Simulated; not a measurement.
input.yaml

```yaml
crystal:
  lattice:
    - [2.8000064575, 0.0, 0.0]
    - [-1.4000032288, 2.424876723, 0.0]
    - [0.0, 0.0, 9.2522553046]
  atoms:
    - { symbol: Ag, position: [0.3333333333, 0.6666666667, 0.25] }
    - { symbol: Ag, position: [0.6666666667, 0.3333333333, 0.75] }
    - { symbol: Ag, position: [0.0, 0.0, 0.0] }
    - { symbol: Ag, position: [0.0, 0.0, 0.5] }
hamiltonian:
  xc: pbe
  pseudopotentials:
    kind: paw
    paw:
      Ag: "pseudopotentials/Ag.paw"
basis:
  ecutwfc: 420
  fft_grid_basis: typed
kpoints:
  mp_grid: { grid: [16, 16, 5], shift: [0, 0, 0] }
magnetization:
  spin_polarized: false
scf:
  occupations: { method: fermi_dirac, width: 0.1 }
output:
  stress: true
```

Output

```
Engine: dft, x86_64-unknown-linux-gnu
Pseudopotentials: kind: paw
Pseudopotential: Ag, paw, valence charge 19, recommended cutoff 420 eV (normal) 
Functional definition: PBE
  parameter kappa = 0.804
  parameter beta = 0.06672455060314922
  exchange = pbe_x(kappa = kappa, mu = beta*pi^2/3)
  correlation = pbe_c(beta = beta)
Crystal: 4 atoms, lattice volume = 62.820 Å³
Basis set: ecut = 420 eV, 1243 PW (Γ)
Bands: 43, of which v1, the nominal top of the filled ones, is band 38 counted from 1 (37 counted from 0)
Symmetry: 24 space group operations
Space group: P63/mmc (ITA 194), of the structure as read, at distance tolerance 4.0e-5 Å
k-points: 90 of 1280
Non-local potential: Ag, projectors of the file, l = 0: 3, l = 1: 2, l = 2: 2, l = 3: 1
PAW form: soft (Blöchl's): semilocal exchange-correlation on the pseudo side does not see the compensation charge
PAW one-centre angular grid: Ag, 590 points (default); XC on 64 Gauss nodes
Initial density: superposition of atomic densities (neutral atoms: chi_scale 0, normalization atom), corrected by the library's trained network
Initial wavefunctions: pseudopotential atomic-orbital guess
Functional: x = pbe(κ = 0.804, μ = 0.2195149727645171), c = pbe(β = 0.06672455060314922)
SCF iter   1: F=—  HF=-30361.823363 eV  |F-HF|=—  |Δ(HF+E_count)|=         —  Δρ=1.33e-3  dr2=5.25e-4  ethr=1.77e-3  ⟨swp⟩=5.3  Hψ=11751  notcnv=0
SCF iter   2: F=—  HF=-30361.824994 eV  |F-HF|=—  |Δ(HF+E_count)|=   1.63e-3  Δρ=7.36e-4  dr2=1.37e-4  ethr=6.91e-7  ⟨swp⟩=3.1  Hψ=9410  notcnv=0
SCF iter   3: F=—  HF=-30361.825199 eV  |F-HF|=—  |Δ(HF+E_count)|=   2.06e-4  Δρ=1.82e-4  dr2=2.05e-5  ethr=1.80e-7  ⟨swp⟩=2.0  Hψ=5714  notcnv=0
SCF iter   4: F=—  HF=-30361.825202 eV  |F-HF|=—  |Δ(HF+E_count)|=   2.59e-6  Δρ=4.72e-5  dr2=1.52e-6  ethr=2.70e-8  ⟨swp⟩=2.0  Hψ=5832  notcnv=0
SCF iter   5: F=—  HF=-30361.825202 eV  |F-HF|=—  |Δ(HF+E_count)|=   1.15e-7  Δρ=1.47e-5  dr2=2.30e-7  ethr=2.00e-9  ⟨swp⟩=2.1  Hψ=5866  notcnv=0
SCF iter   6: F=-30361.825202 eV  HF=-30361.825202 eV  |F-HF|=1.97e-8  |Δ(HF+E_count)|=   5.61e-8  Δρ=5.52e-6  dr2=3.24e-8  ethr=1.32e-10  ⟨swp⟩=4.0  Hψ=12891  notcnv=0
SCF 1 converged in 6 iterations: F = -30361.825202 eV  dr2 = 3.24e-8
SCF converged after 6 iterations
Free energy (F): -30361.825202 eV
Harris-Foulkes:  -30361.825202 eV  (|F-HF|=1.97e-8)
Internal energy: -30361.787456 eV  (E = F + TS)
E sigma→0 (E₀):  -30361.806329 eV
Entropy (-TS):   -0.037746 eV (-9.436 meV/atom)
Fermi energy:    19.308532 eV
--- Per-component energies (eV) ---
  E_band       = -806.556568
  E_kinetic    = 2115.807257
  E_local      = -8258.902657  (includes V_loc(G=0)·N_el)
  E_nonlocal   = 318.369144
  E_hartree    = 3803.492519
  E_xc         = -743.312485
  E_vxc        = -944.946500  (∫ρ·V_xc dr)
  E_paw        = -15606.832136  (= ΣΔE_a)
  E_vpaw       = -1643.874138  (= ΣTr[D̂ρ^β])
  E_aug_tail   = 0.001189  (compensation charges beyond the density's cutoff)
  E_ewald      = -11990.410288
  E_smearing   = -0.037746  (= −TS)
  E_closure    = 0.000000  (closes the sum)
  Σ components = -30361.825202   (vs F -30361.825202, Δ=0.00e0)
--- Stress (GPa, compression-positive) ---
       17.606215      -0.000000       0.000000
       -0.000000      17.606215       0.000000
        0.000000       0.000000      15.727286
  P = ⅓ Tr σ = 16.9799 GPa (169.799 kbar)
```

Run time: the PBE equation of state behind this (4 atoms in its input) took 12 s of wall time on one thread (processor not recorded). The program was a development build.
